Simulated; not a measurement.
SrTe from its elements: all-electron against pseudopotential results

```
Sr Te
1.0
     4.08579    0.00000    0.00000
     0.00000    4.08579    0.00000
     0.00000    0.00000    4.08579
Sr Te
1 1
Direct
  0.00000 0.00000 0.00000
  0.50000 0.50000 0.50000
```

The cell comes from a relaxation on PAW files under the same functional, begun from a database entry that needn't be the ground state.

Computed with an electronic-structure code; functional PBE, scalar-relativistic. Settings: a Γ-centred 7×7×7 k mesh, Fermi–Dirac smearing of 0.02 eV, no spin polarisation. Methods: LAPW: all electrons, basis error target 0.5 meV/atom; PAW: frozen-core files, cutoff 420 eV.

The elements are taken as Sr fcc, Te trigonal Te, each relaxed on PAW files under the same functional and computed by the same method as the compound; zero-point and thermal terms are left out. PBE lacks dispersion, which leaves layered or molecular solids underbound, be they references or the compound itself.

Spin–orbit coupling is left out, which matters for the heavy atoms.

Problem. What is the formation energy by LAPW, and how far do the other methods lie from it?

Solution. -1.507 eV/atom; PAW -0.6 meV/atom. The compound is bound against these elements; other compounds of the system weren't compared.

Problem. Give the LAPW value for one formula unit in kJ/mol.

Solution. -1.507 eV/atom × 2 atoms × 96.485 kJ/(mol·eV) = -290.8 kJ/mol, at zero temperature and without zero-point motion.

Of two timed runs behind this (inputs of 2 atoms), the shorter needed 4.2 s of wall time and the longer 12 s, on one thread of Arm Neoverse V1. Launch command: `dft run input.yaml --threads 1 --pin off --max-ram 2048MiB --backend cpu --events-out ev --progress --plain --runs-dir out`. The hosts were shared, and the program was a development build.
